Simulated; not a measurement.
What a trial cell of PrInBr4 relaxes into

Level of theory: DFT PBE, scalar-relativistic, plane waves, PAW, and for the lanthanide a 4f-in-core norm-conserving potential. Cutoff 660 eV, Gaussian smearing, Γ-centred meshes. Cell and atoms relax first on a coarse mesh, the cell is then made exact in the group found at 0.06 to 0.08 Å, and last on a converged mesh; the steps can't lower the symmetry of their start. No spin polarisation.

Recipe of this trial structure of PrInBr4: random cell by space group and Wyckoff sites (R-3m, No. 166). The dimensions are guesses.

```xyz
6
Lattice="2.7345 1.5788 7.1621 -2.7345 1.5788 7.1621 0.0000 -3.1576 7.1621" Properties=species:S:1:pos:R:3 pbc="T T T"
Pr    0.0000    0.0000   10.7431
In    0.0000    0.0000    0.0000
Br    0.0000    0.0000    8.1526
Br    0.0000    0.0000   13.3337
Br    0.0000    0.0000   17.8238
Br    0.0000    0.0000    3.6625
```

The zero of energy is the elements' standard structures at the same level; no fitted shifts are applied. The references include crystalline Br.

Problem. Which structure results?

Solution. The symmetry stays R-3m (No. 166). The volume per atom grows by 15.8 %, from 30.9 to 35.8 Å³. The shortest distance goes from 2.59 Å (Pr–Br) to 2.92 Å (Pr–Br). The ratio c/a of the conventional cell changes by a factor of 1.26. Conventional cell: a = 5.325 Å, c = 26.259 Å. Pr has 2 Br at 2.92 Å and 6 Br at 3.16 Å; around In lie 6 Br at 3.40 Å and 2 Br at 3.66 Å; around Br on its first site lie 1 Pr at 2.92 Å, 3 In at 3.40 Å and 3 Br at 3.78 Å; around Br on its second site lie 3 Pr at 3.16 Å, 3 Br at 3.39 Å, 1 In at 3.66 Å and 3 Br at 3.78 Å.

```
Pr In Br
1.0
     2.66231    1.53709    8.75311
    -2.66231    1.53709    8.75311
     0.00000   -3.07417    8.75311
Pr In Br
1 1 4
Direct
  0.50000 0.50000 0.50000
  0.00000 0.00000 0.00000
  0.38876 0.38876 0.38876
  0.61124 0.61124 0.61124
  0.86072 0.86072 0.86072
  0.13928 0.13928 0.13928
```

Problem. How does it come out in energy, and is it a metal?

Solution.

| Quantity | Value |
| --- | --- |
| Energy over the elements | −1.454 eV/atom |
| Gap on the 6×6×6 mesh of the 6-atom cell | 2.88 eV |

The last run used Gaussian smearing of 0.02 eV. Kohn–Sham gaps at this level usually fall short of measured ones. The reference form of Br is held partly by dispersion forces, which this level lacks. A structure relaxed within its symmetry needn't be a true minimum. Another cell of the same search, in Cmmm, lies 12 meV/atom lower, so this cell isn't the stable form at this level.

The lanthanide is trivalent by construction, without f bands, f moments or other valences. The reference runs of the other elements, and any phases without the lanthanide, used 420 eV, which shifts energies against them by under 10 meV/atom. The lanthanide's reference is the lowest of its hcp, dhcp and fcc cells.

Time and hardware: 3 of the runs behind this (PBE cell relaxation; inputs of 6 atoms) needed 37 s to 3.1 min of wall time each, on one thread of Arm Neoverse V2. Launch command: `dft run input.yaml --threads 1 --pin off --max-ram 2816MiB --backend cpu --events-out ev --progress --plain --runs-dir out`. The hosts were shared with other jobs. The program was a development build.
